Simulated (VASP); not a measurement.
# Ti2C (P-3m1) in VASP: reference runs

Reference runs on Ti2C: the cell as given and a disturbed copy.

Program: VASP 6.6.1. These are calculated values, not measurements. Logs are shortened: lines on timing, memory, paths and dates and some standing lists are left out, and cuts for length are marked.

### Step 1. The crystal as given

It takes space group P-3m1 (No. 164, trigonal). Conventional cell: a = 3.025 Å, b = 3.025 Å, c = 4.838 Å, α = 90.00°, β = 90.00°, γ = 120.00°. Ti (site symmetry 3m) is surrounded by 3 C at 2.10 Å. Around C (site symmetry -3m) lie 6 Ti at 2.10 Å.

The cell was built by a generator and needn't be a form met in nature.

### Step 2. Single point, PBE

INCAR reads:

```
SYSTEM = Ti2C
  ALGO = Normal
  EDIFF = 1E-7
  ENCUT = 520
  GGA = PE
  ISIF = 2
  ISMEAR = -1
  LASPH = .True.
  LCHARG = .False.
  LREAL = .False.
  LWAVE = .False.
  NBANDS = 21
  NELM = 60
  PREC = Accurate
  SIGMA = 0.05
```

KPOINTS reads:

```
k-points
0
Gamma
  10 10 6
  0 0 0
```

POSCAR reads:

```
Ti2C
1.0
    3.0246500000      0.0000000000      0.0000000000
   -1.5123200000      2.6194200000      0.0000000000
    0.0000000000      0.0000000000      4.8383900000
Ti C
2 1
Direct
    0.3333300000      0.6666700000      0.7593300000
    0.6666700000      0.3333300000      0.2406700000
    0.0000000000      0.0000000000      0.0000000000
```

Potentials or basis: VASP PAW PBE potentials, release 64 (Ti_sv, C).

Command:

```console
$ cat potpaw_PBE.64/Ti_sv/POTCAR potpaw_PBE.64/C/POTCAR > POTCAR
$ mpirun -np 1 vasp_std > vasp.out
```

OUTCAR:

```text
SYSTEM = Ti2C
   EDIFF = 1E-7
   ENCUT = 520
   GGA = PE
   ISIF = 2
   ISMEAR = -1
   LASPH = .True.
   LREAL = .False.
   NELM = 60
   PREC = Accurate

 ion  position               nearest neighbor table
   1  0.333  0.667  0.759-   3 2.10   3 2.10   3 2.10   2 2.91   2 2.91   2 2.91
   2  0.667  0.333  0.241-   3 2.10   3 2.10   3 2.10   1 2.91   1 2.91   1 2.91
   3  0.000  0.000  0.000-   1 2.10   2 2.10   1 2.10   2 2.10   2 2.10   1 2.10

  LATTYP: Found a hexagonal cell.
 ALAT       =     3.0246500000
 C/A-ratio  =     1.5996528524

  Lattice vectors:

 A1 = (   3.0246500000,   0.0000000000,   0.0000000000)
 A2 = (  -1.5123200000,   2.6194200000,   0.0000000000)
 A3 = (   0.0000000000,   0.0000000000,   4.8383900000)

Analysis of symmetry for initial positions (statically):
=====================================================================
 Subroutine PRICEL returns:
 Original cell was already a primitive cell.

 Routine SETGRP: Setting up the symmetry group for a
 hexagonal supercell.

 Subroutine GETGRP returns: Found  4 space group operations
 (whereof  4 operations were pure point group operations)
 out of a pool of 24 trial point group operations.

The static configuration has the point symmetry C_2h.

Analysis of symmetry for dynamics (positions and initial velocities):
=====================================================================
 Subroutine PRICEL returns:
 Original cell was already a primitive cell.

 Routine SETGRP: Setting up the symmetry group for a
 hexagonal supercell.

 Subroutine GETGRP returns: Found  4 space group operations
 (whereof  4 operations were pure point group operations)
 out of a pool of 24 trial point group operations.

The dynamic configuration has the point symmetry C_2h.

 Subroutine INISYM returns: Found  4 space group operations
 (whereof  4 operations are pure point group operations),
 and found     1 'primitive' translations

----------------------------------------------------------------------------------------

                                     Primitive cell

  volume of cell :      38.3337

  direct lattice vectors                    reciprocal lattice vectors
     3.024650000  0.000000000  0.000000000     0.330616766  0.190881320  0.000000000
    -1.512320000  2.619420000  0.000000000     0.000000000  0.381763902  0.000000000
     0.000000000  0.000000000  4.838390000     0.000000000  0.000000000  0.206680321

  length of vectors
     3.024650000  3.024644263  4.838390000     0.381763178  0.381763902  0.206680321

[... 81 lines left out ...]
   NELM   =     60;   NELMIN=  2; NELMDL= -5     # of ELM steps
   EDIFF  = 0.1E-06   stopping-criterion for ELM
   LREAL  =      F    real-space projection
   EDIFFG = 0.1E-05   stopping-criterion for IOM
   NSW    =      0    number of steps for IOM
   IBRION =     -1    ionic relax: 0-MD 1-quasi-New 2-CG
   NFREE  =      0    steps in history (QN), initial steepest desc. (CG)
   ISIF   =      2    stress and relaxation
   ISYM   =      2    0-nonsym 1-usesym 2-fastsym
   POTIM  = 0.5000    time-step for ionic-motion
   TEBEG  =    0.0;   TEEND  =   0.0 temperature during run
   PSTRESS=    0.0 pullay stress
   NELECT =      28.0000    total number of electrons
   NUPDOWN=      -1.0000    fix difference up-down
   EMIN   =  10.00;   EMAX   =-10.00  energy-range for DOS
   EFERMI =   0.00;   METHOD = LEGACY
   ISMEAR =    -1;   SIGMA  =   0.05  broadening in eV -4-tet -1-fermi 0-gaus
   EFERMI_NEDOS =   21; number of points for ismear=-14 and -15
   IALGO  =     38    algorithm
   IMIX   =      4    mixing-type and parameters
     AMIX     =   0.40;   BMIX     =  1.00
     AMIX_MAG =   1.60;   BMIX_MAG =  1.00
  volume/ion in A,a.u.               =      12.78        86.23
  Fermi-wavevector in a.u.,A,eV,Ry     =   1.474350  2.786117 29.575074  2.173707
  Thomas-Fermi vector in A             =   2.589132
   LORBIT       =      0    0 simple, 1 ext, 2 COOP (PROOUT), +10 PAW based schemes
   GGA     = PE    functional components
   LHFCALC =     F    Hartree Fock is set to
   AEXX    =    0.0000 exact exchange contribution
   IVDW    =     0    specifies the selected vdW correction
   LEPSILON=     F    determine dielectric tensor
   LRPA    =     F    only Hartree local field effects (RPA)
 non-spin polarized calculation
  energy-cutoff  :      520.00
  volume of cell :       38.33
 maximum number of plane-waves:      1085
   NGX = 11   NGY = 11   NGZ = 17

 number of electron      28.0000002 magnetization

 Free energy of the ion-electron system (eV)
  ---------------------------------------------------
  ext. energy  EPLUGINS =         0.00000000
  ---------------------------------------------------
  free energy    TOTEN  =       -26.68288416 eV

  energy without entropy =      -26.66624421  energy(sigma->0) =      -26.67456418

 E-fermi :   8.5788     XC(G=0): -11.9970

 val. band max:        8.5673158954   @ k =  -0.3000  -0.2000   0.3333
 cond. band min:       8.5843682854   @ k =  -0.2000   0.2000   0.0000
 fundamental gap:      0.0170523900
 Fermi energy:         8.5788204061

 k-point     1 :       0.0000    0.0000    0.0000
  band No.  band energies     occupation
      1     -47.9931      2.00000
      2     -47.8925      2.00000
      3     -24.5941      2.00000
      4     -24.0106      2.00000
      5     -24.0106      2.00000
      6     -24.0082      2.00000
[... 565 lines left out ...]
     20      13.3068      0.00000
     21      13.5900      0.00000

 [... further k-points ...]

------------------------ aborting loop because EDIFF is reached ----------------------------------------

  FORCE on cell =-STRESS in cart. coord.  units (eV):
  Direction    XX          YY          ZZ          XY          YZ          ZX
  --------------------------------------------------------------------------------------
  -------------------------------------------------------------------------------------
  Total        1.5476594      1.5476024      1.5491885     -0.0000426      0.0001940     -0.0003359
  in kB       64.6851870     64.6828024     64.7490961     -0.0017818      0.0081084     -0.0140380
  external PRESSURE =      64.7056952 kB  Pullay stress =       0.0000000 kB

 VOLUME and BASIS-vectors are now :
 -----------------------------------------------------------------------------
  energy-cutoff  :      520.00
  volume of cell :       38.33
      direct lattice vectors                 reciprocal lattice vectors
     3.024650000  0.000000000  0.000000000     0.330616766  0.190881320  0.000000000
    -1.512320000  2.619420000  0.000000000     0.000000000  0.381763902  0.000000000
     0.000000000  0.000000000  4.838390000     0.000000000  0.000000000  0.206680321

 POSITION                                       TOTAL-FORCE (eV/Angst)
 -----------------------------------------------------------------------------------
     -0.00001      1.74629      3.67393         0.000179     -0.000104     -0.022291
      1.51234      0.87313      1.16446        -0.000179      0.000104      0.022291
      0.00000      0.00000      0.00000        -0.000000      0.000000      0.000000
 -----------------------------------------------------------------------------------
    total drift:                                0.000000      0.000000      0.000000

  FREE ENERGIE OF THE ION-ELECTRON SYSTEM (eV)
  ---------------------------------------------------
  free  energy   TOTEN  =       -26.6828841555 eV

  energy  without entropy=      -26.6662442102  energy(sigma->0) =      -26.67456418
```

It took 1.7 min on 1 thread of Intel Xeon Platinum 8259CL at 2.50GHz (Skylake/Cascade Lake), shared host; peak memory 0.25 GiB.

What came out:

| Property | Result |
| --- | --- |
| Free energy | -26.6829 eV |
| Pressure | 6.5 GPa |
| Largest force | 0.022 eV/Å |
| Band gap on the k mesh | none (metal or under the smearing width) |

Forces in eV/Å, atoms in the order of the input:
```
Ti   0.000  0.000 -0.022
Ti   0.000  0.000  0.022
C    0.000  0.000  0.000
```

Levels at points of the mesh, in eV from the Fermi level:
| k point | band 10 | band 11 | band 12 | band 13 | band 14 | band 15 | band 16 | band 17 | band 18 | band 19 |
| --- | --- | --- | --- | --- | --- | --- | --- | --- | --- | --- |
| (0.00, 0.00, 0.00) | -4.75 | -2.13 | -2.13 | -2.03 | 0.91 | 1.21 | 1.21 | 1.54 | 1.54 | 2.56 |
| (0.50, 0.00, 0.00) | -4.85 | -2.80 | -2.43 | -1.68 | -0.76 | 0.35 | 2.97 | 3.19 | 3.48 | 3.62 |
| (0.50, 0.50, 0.00) | -4.85 | -2.80 | -2.43 | -1.68 | -0.76 | 0.35 | 2.97 | 3.19 | 3.48 | 3.62 |
| (0.00, 0.00, 0.50) | -5.62 | -2.27 | -2.27 | -0.83 | 0.04 | 0.78 | 0.78 | 2.37 | 2.37 | 2.86 |
| (0.50, 0.00, 0.50) | -4.82 | -2.98 | -2.21 | -0.96 | -0.46 | 0.11 | 1.94 | 2.58 | 3.16 | 3.46 |
| (0.50, 0.50, 0.50) | -4.82 | -2.98 | -2.21 | -0.96 | -0.46 | 0.11 | 1.94 | 2.58 | 3.16 | 3.46 |

### Step 3. Single point, PBE (atoms moved at random, drawn with an rms of 0.05 Å)

INCAR reads:

```
SYSTEM = Ti2C
PREC     = Accurate       ! precision mode
ENCUT    = 520            ! plane-wave cutoff, eV
EDIFF    = 1E-7           ! SCF threshold, eV
ISMEAR   = -1             ! smearing method
SIGMA    = 0.05           ! smearing width, eV
LREAL    = .False.        ! projectors in reciprocal space
LASPH    = .True.         ! aspherical terms in the spheres
NELM     = 100            ! most SCF steps
ALGO     = Normal         ! electronic algorithm
ISIF     = 2              ! what is computed and relaxed
LWAVE    = .False.        ! write WAVECAR
LCHARG   = .False.        ! write CHGCAR
GGA      = PE             ! functional
NBANDS   = 21             ! bands
```

KPOINTS reads:

```
regular mesh
0
Gamma
  10 10 6
  0 0 0
```

POSCAR reads:

```
Ti2C
1.0
    3.0246500000      0.0000000000      0.0000000000
   -1.5123200000      2.6194200000      0.0000000000
    0.0000000000      0.0000000000      4.8383900000
Ti C
2 1
Direct
    0.3412920000      0.6847870000      0.7535070000
    0.6644570000      0.3146230000      0.2444170000
    0.0050570000     -0.0044700000     -0.0012330000
```

Potentials or basis: VASP PAW PBE potentials, release 64 (Ti_sv, C).

Command:

```console
$ cat potpaw_PBE.64/Ti_sv/POTCAR potpaw_PBE.64/C/POTCAR > POTCAR
$ mpirun -np 1 vasp_std > vasp.out
```

OUTCAR:

```text
SYSTEM = Ti2C
   PREC = Accurate
   ENCUT = 520
   EDIFF = 1E-7
   ISMEAR = -1
   LREAL = .False.
   LASPH = .True.
   NELM = 100
   ISIF = 2
   GGA = PE

 ion  position               nearest neighbor table
   1  0.341  0.685  0.754-   3 2.07   3 2.11   3 2.16   2 2.89
   2  0.664  0.315  0.244-   3 2.10   3 2.10   3 2.14   1 2.89
   3  0.005  0.996  0.999-   1 2.07   2 2.10   2 2.10   1 2.11   2 2.14   1 2.16

  LATTYP: Found a hexagonal cell.
 ALAT       =     3.0246500000
 C/A-ratio  =     1.5996528524

  Lattice vectors:

[... 766 lines left out ...]

  FORCE on cell =-STRESS in cart. coord.  units (eV):
  Direction    XX          YY          ZZ          XY          YZ          ZX
  --------------------------------------------------------------------------------------
  -------------------------------------------------------------------------------------
  Total        1.1610831      1.2502669      1.1052628     -0.0018304      0.9214492     -0.2682815
  in kB       48.5280390     52.2555222     46.1950012     -0.0765025     38.5124247    -11.2129553
  external PRESSURE =      48.9928541 kB  Pullay stress =       0.0000000 kB

 VOLUME and BASIS-vectors are now :
 -----------------------------------------------------------------------------
  energy-cutoff  :      520.00
  volume of cell :       38.33
      direct lattice vectors                 reciprocal lattice vectors
     3.024650000  0.000000000  0.000000000     0.330616766  0.190881320  0.000000000
    -1.512320000  2.619420000  0.000000000     0.000000000  0.381763902  0.000000000
     0.000000000  0.000000000  4.838390000     0.000000000  0.000000000  0.206680321

 POSITION                                       TOTAL-FORCE (eV/Angst)
 -----------------------------------------------------------------------------------
     -0.00333      1.79374      3.64576         0.247299     -0.607683      0.358285
      1.53394      0.82413      1.18258        -0.043320      0.452496     -0.394084
     -1.49026      2.60771      4.83242        -0.203979      0.155186      0.035799
 -----------------------------------------------------------------------------------
    total drift:                                0.000021      0.000000     -0.000084

  FREE ENERGIE OF THE ION-ELECTRON SYSTEM (eV)
  ---------------------------------------------------
  free  energy   TOTEN  =       -26.6441198417 eV

  energy  without entropy=      -26.6250671180  energy(sigma->0) =      -26.63459348
```

OSZICAR:

```text
N       E                     dE             d eps       ncg     rms          rms(c)
DAV:   1     0.310291170414E+03    0.31029E+03   -0.14794E+04 12776   0.166E+03
DAV:   2     0.573682974439E+01   -0.30455E+03   -0.29535E+03 13098   0.467E+02
DAV:   3    -0.318734941116E+02   -0.37610E+02   -0.37041E+02 21443   0.139E+02
DAV:   4    -0.343292811645E+02   -0.24558E+01   -0.24494E+01 16272   0.348E+01
DAV:   5    -0.344591656190E+02   -0.12988E+00   -0.12986E+00 18189   0.649E+00    0.208E+01
DAV:   6    -0.270201633802E+02    0.74390E+01   -0.61404E+01 16676   0.602E+01    0.609E+00
DAV:   7    -0.266361190239E+02    0.38404E+00   -0.40331E+00 19383   0.175E+01    0.389E+00
DAV:   8    -0.266388208337E+02   -0.27018E-02   -0.30704E-01 14736   0.489E+00    0.805E-01
DAV:   9    -0.266461762685E+02   -0.73554E-02   -0.82191E-02 18144   0.394E+00    0.802E-01
DAV:  10    -0.266420782946E+02    0.40980E-02   -0.36981E-02 18871   0.262E+00    0.485E-01
DAV:  11    -0.266442373973E+02   -0.21591E-02   -0.73902E-03 13531   0.973E-01    0.123E-01
DAV:  12    -0.266441168905E+02    0.12051E-03   -0.79812E-04 18637   0.222E-01    0.537E-02
DAV:  13    -0.266441250502E+02   -0.81597E-05   -0.97345E-05 15290   0.972E-02    0.910E-03
DAV:  14    -0.266441201272E+02    0.49230E-05   -0.11015E-05 19693   0.388E-02    0.600E-03
DAV:  15    -0.266441199275E+02    0.19967E-06   -0.17324E-06 18599   0.132E-02    0.223E-03
DAV:  16    -0.266441198417E+02    0.85804E-07   -0.10656E-07  8405   0.413E-03
   1 F= -.26644120E+02 E0= -.26634593E+02  d E =-.190527E-01
```

Wall time 2.9 min (1 thread of Intel Xeon Platinum 8259CL at 2.50GHz (Skylake/Cascade Lake), shared host); peak memory 0.33 GiB.

Results:

* Free energy: -26.6441 eV
* Pressure: 4.9 GPa
* Largest force: 0.748 eV/Å
* Band gap on the k mesh: none (metal or under the smearing width)

Forces in eV/Å, atoms in the order of the input:
```
Ti   0.247 -0.608  0.358
Ti  -0.043  0.452 -0.394
C   -0.204  0.155  0.036
```

Stress tensor (GPa, compression positive):
```
 4.85 -0.01 -1.12
-0.01  5.23  3.85
-1.12  3.85  4.62
```
